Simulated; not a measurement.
All numbers below come from an electronic-structure code, DFT PBE, scalar-relativistic, plane waves, PAW. Cutoff 420 eV, Γ-centred meshes of about 0.25 Å⁻¹ or finer for metals and 0.3 Å⁻¹ for insulators (2π included), Gaussian smearing. No spin polarisation.

Temperature and zero-point effects are left out.

Two forms of Sn3Te2 were relaxed alike.

A. Space group R-3m (No. 166), trigonal, a = 6.890 Å, c = 23.782 Å. Sn is surrounded by 1 Te at 3.03 Å, 6 Sn at 3.32–3.57 Å and 4 Te at 3.45–3.47 Å; around Te on its first site lie 9 Sn at 3.45–3.47 Å; around Te on its second site lie 3 Sn at 3.03 Å and 3 Sn at 3.45 Å.

B. Space group P4/mmm (No. 123), tetragonal, a = 4.017 Å, c = 18.568 Å. Around Sn on a site of symmetry 4mm lie 4 Te at 3.18 Å, 4 Sn at 3.41 Å and 6 Sn at 3.77–4.02 Å; Sn on a second site of symmetry 4mm is surrounded by 4 Te at 3.23 Å, 1 Sn at 3.55 Å, 4 Te at 3.73 Å and 5 Sn at 3.85–4.02 Å; Sn on a site of symmetry 4/mmm is surrounded by 8 Te at 3.48 Å, 2 Sn at 3.55 Å and 4 Sn at 4.02 Å; Sn on a second site of symmetry 4/mmm has 2 Te at 3.32 Å, 8 Sn at 3.41 Å and 4 Sn at 4.02 Å; Te on its first site has 5 Sn at 3.18–3.32 Å, 4 Sn at 3.73 Å and 5 Te at 3.96–4.02 Å; 1 more site not described.

Question: Which is lower in energy, and by how much?

Answer: B is lower, by 23 meV/atom. A has space group R-3m (No. 166), 32.6 Å³/atom and no gap on its mesh; B has space group P4/mmm (No. 123), 30.0 Å³/atom and no gap. Counting Te atoms around Sn (those within 1.25 times the shortest such distance or 1.15 times the sum of covalent radii; a plus sign parts nearer from farther groups; the shortest distance is added where it is long for a bond; a slash parts the counts of unlike sites), A has Sn 1+4 and B has Sn 2 from 3.3 Å/4/4+4/8 from 3.5 Å. The denser one is the lower, and pressure would at first widen the difference. Both come from trial cells of a structure search, whose lowest cell (C2/m, 32.0 Å³/atom) lies 148 meV/atom below the lower of the two.

The k mesh leaves some 4 meV/atom of noise in the energy of each metallic cell. These runs have no spin–orbit coupling, which can matter for Te. Cells relaxed within their symmetry can be saddle points. Some types were kept out of the candidates beforehand, so the set may lack a known form.

B is favoured over A, but both lie far above the lowest cell found, so the ordering compares two unfavourable packings and does not identify a ground state. The preference for B probably comes from its Sn–Te contacts. Two of its tin sites each have four tellurium neighbours at 3.18 or 3.23 Å, close to the bond length in rocksalt SnTe, whereas tin in A has one short contact at 3.03 Å and the rest at 3.45 Å or more, which are weak.

The missing gap in both fits the electron count. Tellurium can take up only part of the electrons that divalent tin would give, and the remainder stays in tin 5p-derived states. With Sn–Sn distances longer than in metallic tin, these electrons are more likely spread over many weak contacts than held in localised pair bonds. Whether any Sn3Te2 structure would survive against separation into SnTe and elemental tin, the expected outcome at this composition, is not tested.

Cost: 3 of the runs behind this (PBE cell relaxation; inputs of 10 atoms) took 2.8 to 8.2 min of wall time each, on one thread of AMD EPYC 9R45 (Zen 5). Launch command: `dft run input.yaml --threads 1 --pin off --max-ram 2560MiB --backend cpu --events-out ev --progress --plain --runs-dir out`. The hosts were shared with other jobs. The program was a development build.
